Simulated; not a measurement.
**AcClO (PbFCl type): other levels of theory at one geometry**

An exercise on one series of results from a longer session: the logs are not shown, and one member is left open.

Method: DFT at several levels, plane waves, PAW.

2 further runs of the same task are left out: 2 that didn't finish.

## The system as given

The structure is tetragonal, space group P4/nmm (No. 129). Conventional cell: a = 4.273 Å, b = 4.273 Å, c = 7.176 Å, α = 90.00°, β = 90.00°, γ = 90.00°. Around Ac (site symmetry 4mm) lie 4 O at 2.48 Å and 5 Cl at 3.26 to 3.32 Å. O (site symmetry -4m2) has 4 Ac at 2.48 Å as nearest neighbours. Around Cl (site symmetry 4mm) lie 5 Ac at 3.26 to 3.32 Å.

As a file:

```
Ac O Cl
1.0
     4.27322    0.00000    0.00000
     0.00000    4.27322    0.00000
     0.00000    0.00000    7.17650
Ac O Cl
2 2 2
Cartesian
  2.1366 0.0000 1.2681
  0.0000 2.1366 5.9084
  0.0000 0.0000 0.0000
  2.1366 2.1366 0.0000
  2.1366 0.0000 4.5286
  0.0000 2.1366 2.6478
```

This cell comes from an earlier session at PBE: 21.841 Å³/atom at 0.01 GPa, on a 6×6×4 mesh, mesh gap 4.46 eV.

Levels to run: PBE+SOC; r²SCAN; PBEsol; LDA. Hardware: 4 threads of Intel Xeon Platinum 8375C at 2.90GHz (Ice Lake), shared host.

Set-up of the first run:

The input, input.yaml:

```yaml
crystal:
  lattice:
    - [4.2732175932, 0.0, 0.0]
    - [0.0, 4.2732175932, 0.0]
    - [0.0, 0.0, 7.1764951688]
  atoms:
    - { symbol: Ac, position: [0.5, 0.0, 0.1767035211] }
    - { symbol: Ac, position: [0.0, 0.5, 0.8232964789] }
    - { symbol: O, position: [0.0, 0.0, 0.0] }
    - { symbol: O, position: [0.5, 0.5, 0.0] }
    - { symbol: Cl, position: [0.5, 0.0, 0.6310391187] }
    - { symbol: Cl, position: [0.0, 0.5, 0.3689608813] }
basis:
  ecutwfc: 600
  ecutrho_ratio: 5
kpoints:
  mp_grid: { grid: [6, 6, 4] }
hamiltonian:
  xc: pbe
scf:
  occupations: { method: gaussian, width: 0.05 }
output:
  forces: true
  stress: true
  eigenvalues: true
  populations: true
  hubbard: { sites: [{ species: Ac, l: f }] }
  dos: { projected: true, de: 0.02 }
  write_density: true
  write_potential: true
  elf: true
  volumetric_format: npy
magnetization:
  noncollinear: true
  spin_orbit: true
```

Run with:

```
> dft run input.yaml --threads 4 --pin off --max-ram 8192MiB --backend cpu --events-out ev --progress --plain --runs-dir out
```

Steps of the session up to this table: PBE+SOC; r²SCAN; PBEsol; LDA.

One table of the session follows, with a row left open; its other results are not shown here.

| level | gap on the mesh (eV) | pressure (GPa) |
| --- | --- | --- |
| PBE | 4.46 | 0.0 |
| LDA | 4.29 | -5.9 |
| PBEsol | 4.34 | -3.6 |
| PBE+SOC | ? | ? |
| r²SCAN | 4.89 | -0.9 |

Q: Estimate the row for PBE+SOC from the others.

As computed: gap on the mesh (eV): 4.40; pressure (GPa): -0.2. In the column «gap on the mesh (eV)» it lies between PBEsol (4.34) and PBE (4.46).

The pressure runs from -5.9 GPa (LDA) to 0.0 GPa (PBE); a negative pressure means that level wants a smaller cell, a positive one a larger cell. The gap is widest with r²SCAN (4.89 eV) and narrowest with LDA (4.29 eV). Total energies of different levels have different zeros and can't be compared.
